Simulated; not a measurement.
AgO, settings compared

The command:

```bash
dft run input.yaml --threads 1 --pin off --max-ram 2560MiB --backend cpu --events-out ev --progress --plain --runs-dir out
```

Input:

```yaml
crystal:
  lattice:
    - [3.108269, 0.0, 0.0]
    - [0.0, 3.108269, 0.0]
    - [0.0, 0.0, 3.108269]
  atoms:
    - { symbol: Ag, position: [0.0, 0.0, 0.0] }
    - { symbol: O, position: [0.5, 0.5, 0.5] }
  symmetry: { tolerance: 0.0003 }
kpoints:
  mp_grid: { grid: [6, 6, 6], shift: [0, 0, 0] }
magnetization:
  spin_polarized: false
scf:
  occupations: { method: fermi_dirac }
hamiltonian:
  pseudopotentials: { kind: paw }
  xc: pbe
basis:
  ecutwfc: 420
output:
  forces: true
  stress: true
  eigenvalues: true
relax:
  max_steps: 40
  cell: {}
```

Origin of the cell: a known structure type with other elements, at an estimated volume, so it need not be a known compound.

The smearing width isn't typed, so it takes its default of 0.1 eV.

Output of this run (shortened):

```
Pseudopotentials: kind: paw
Pseudopotential: Ag, paw, valence charge 19, recommended cutoff 420 eV (normal), Ag.paw
Pseudopotential: O, paw, valence charge 6, recommended cutoff 420 eV (normal), O.paw
Functional definition: PBE
  exchange = pbe_x(kappa = kappa, mu = beta*pi^2/3)
  correlation = pbe_c(beta = beta)
Crystal: 2 atoms, lattice volume = 30.030 Å³
Basis set: ecut = 420 eV, 587 PW (Γ), exchange–correlation on 48×48×48 points (8 copies of the dense FFT grid, shifted against one another)
Bands: 17, of which v1, the nominal top of the filled ones, is band 13 counted from 1 (12 counted from 0)
Symmetry: 48 space group operations
Space group: Pm-3m (ITA 221), of the structure as read, at distance tolerance 9.3e-4 Å
k-points: 20 of 216
[… 4 lines left out …]
Initial density: superposition of atomic densities (neutral atoms: chi_scale 0, normalization atom), corrected by the library's trained network
Functional: x = pbe(κ = 0.804, μ = 0.219515), c = pbe(β = 0.066725)
SCF iter   1: F=—  HF=-8154.493906 eV  Δρ=6.27e-3  dr2=1.27e-2
SCF iter   2: F=—  HF=-8154.493211 eV  Δρ=4.23e-3  dr2=6.52e-3
SCF iter   3: F=—  HF=-8154.492290 eV  Δρ=6.39e-4  dr2=8.17e-5
SCF iter   4: F=—  HF=-8154.492278 eV  Δρ=1.62e-4  dr2=3.53e-6
SCF iter   5: F=—  HF=-8154.492279 eV  Δρ=2.67e-5  dr2=1.14e-7
SCF iter   6: F=-8154.492279 eV  HF=-8154.492279 eV  Δρ=2.72e-6  dr2=7.99e-10
relax step   1: F+E_penalty+E_count = -8154.492279 eV  Δ(F+E_penalty+E_count) = +0.000e0 eV  max|allowed force component| = 0.0 eV/Å  Δτ_max = 0.0000 Å  P = -15.172 GPa  Ω = 30.030 Å³  (6 SCF […]
relax step   2: F+E_penalty+E_count = -8154.810880 eV  Δ(F+E_penalty+E_count) = -3.186e-1 eV  max|allowed force component| = 0.0 eV/Å  Δτ_max = 0.0000 Å  P = -6.640 GPa  Ω = 25.849 Å³  energy […]
relax step   3: F+E_penalty+E_count = -8154.838840 eV  Δ(F+E_penalty+E_count) = -2.796e-2 eV  max|allowed force component| = 0.0 eV/Å  Δτ_max = 0.0000 Å  P = +5.523 GPa  Ω = 23.329 Å³  energy […]
relax step   4: F+E_penalty+E_count = -8154.850336 eV  Δ(F+E_penalty+E_count) = -1.150e-2 eV  max|allowed force component| = 0.0 eV/Å  Δτ_max = 0.0000 Å  P = -0.675 GPa  Ω = 24.410 Å³  energy […]
relax step   5: F+E_penalty+E_count = -8154.851083 eV  Δ(F+E_penalty+E_count) = -7.464e-4 eV  max|allowed force component| = 0.0 eV/Å  Δτ_max = 0.0000 Å  P = -0.009 GPa  Ω = 24.278 Å³  energy […]
relax step   6: F+E_penalty+E_count = -8154.843682 eV  Δ(F+E_penalty+E_count) = +7.401e-3 eV  max|allowed force component| = 0.0 eV/Å  Δτ_max = 0.0000 Å  P = -0.536 GPa  Ω = 24.278 Å³  stress off target by 5.36e-1 GPa […]
relax step   7: F+E_penalty+E_count = -8154.844210 eV  Δ(F+E_penalty+E_count) = -5.279e-4 eV  max|allowed force component| = 0.0 eV/Å  Δτ_max = 0.0000 Å  P = +0.006 GPa  Ω = 24.176 Å³  energy […]
relax step   8: F+E_penalty+E_count = -8154.843776 eV  Δ(F+E_penalty+E_count) = +4.338e-4 eV  max|allowed force component| = 0.0 eV/Å  Δτ_max = 0.0000 Å  P = -0.012 GPa  Ω = 24.176 Å³  stress off target by 1.24e-2 GPa […]
SCF 8 converged in 6 iterations: F = -8154.843776 eV  dr2 = 6.69e-14
basis re-selected at this cell: Δ(F+E_penalty+E_count) = +4.338e-4 eV, ΔP = -0.018 GPa vs the last step (what re-selecting the basis moved, of the pressure what is left beyond the Pulay corre […]
SCF converged after 6 iterations
Free energy (F): -8154.843776 eV
Harris-Foulkes:  -8154.843776 eV  (|F-HF|=0.00e0)
Internal energy: -8154.746347 eV  (E = F + TS)
E sigma→0 (E₀):  -8154.795062 eV
Entropy (-TS):   -0.097429 eV (-48.715 meV/atom)
Fermi energy:    13.227170 eV
--- Per-component energies (eV) ---
  E_band       = -253.033572
  E_kinetic    = 696.565358
  E_local      = -2504.459929  (includes V_loc(G=0)·N_el)
  E_nonlocal   = 130.689152
  E_hartree    = 1098.226529
  E_xc         = -256.232163
  E_vxc        = -325.828254  (∫ρ·V_xc dr)
  E_paw        = -4059.573122  (= ΣΔE_a)
  E_vpaw       = -446.455538  (= ΣTr[D̂ρ^β])
  E_aug_tail   = 0.002587  (compensation charges beyond the density's cutoff)
  E_ewald      = -3259.964759
  E_smearing   = -0.097429  (= −TS)
  Σ components = -8154.843776   (vs F -8154.843776, Δ=0.00e0)
--- Forces (eV/Å), atoms counted from 1 ---
  atom   1  Ag     0.000000     0.000000     0.000000
  atom   2  O      0.000000     0.000000    -0.000000
  max |Σ_I F_I| component: 0.0 eV/Å
--- Stress (GPa, compression-positive) ---
       -0.012415       0.000000      -0.000000
        0.000000      -0.012415      -0.000000
       -0.000000      -0.000000      -0.012415
  P = ⅓ Tr σ = -0.0124 GPa (-0.124 kbar)
--- Relaxed structure (6 steps of the walk, 6 accepted, 2 SCFs on fresh bases) ---
  F+E_penalty+E_count = -8154.843776 eV   max|allowed force component| = 0.0 eV/Å   (the final SCF, on the basis selected at the relaxed cell)
  cell:  # Å, volume = 24.1765 Å³
    - [2.891552, 0.0, 0.0]
    - [0.0, 2.891552, 0.0]
    - [0.0, 0.0, 2.891552]
  atoms:
    - { symbol: Ag, position: [0.0, 0.0, 0.0] }
    - { symbol: O, position: [0.500000, 0.500000, 0.500000] }
```

The same input was run again with these changes:

1. `hamiltonian.dispersion` default → d4
2. `kpoints.mp_grid.shift` [0, 0, 0] → [0.5, 0.5, 0.5]
3. `kpoints.mp_grid.grid` [6, 6, 6] → [5, 5, 5]; `scf.convergence.dr2_threshold` default → 0.0001
4. `hamiltonian.xc` pbe → pbesol

| run | end | SCF iterations | volume (Å³/atom) | max force component (eV/Å) | moment (μB) | ΔE(σ→0) (meV/atom) |
| --- | --- | --- | --- | --- | --- | --- |
| base | converged | 48 | 12.09 | 0.000 | – | 0 |
| 1 | converged | 51 | 11.69 | 0.000 | – | – |
| 2 | converged | 48 | 12.05 | 0.000 | – | -10.26 |
| 3 | converged | 42 | 12.05 | 0.000 | – | -6.36 |
| 4 | converged | 50 | 11.36 | 0.000 | – | – |

Energies are compared only where functional, datasets, charge and starting cell are the same.

Not properties of the system: run 3 (too coarse or loose: `kpoints.mp_grid.grid` = [5, 5, 5], `scf.convergence.dr2_threshold` = 0.0001).

Caveats of the base run: no moments, though an odd count or open d shells may carry them; the k mesh is coarse if the cell is a metal; the relaxation held the start's symmetry, so the end may be a saddle point.

Run 3: the SCF threshold is loose for forces.

Time of the base run: 14 s of wall time on 1 CPU thread(s) of a shared host, from the program's own first density.
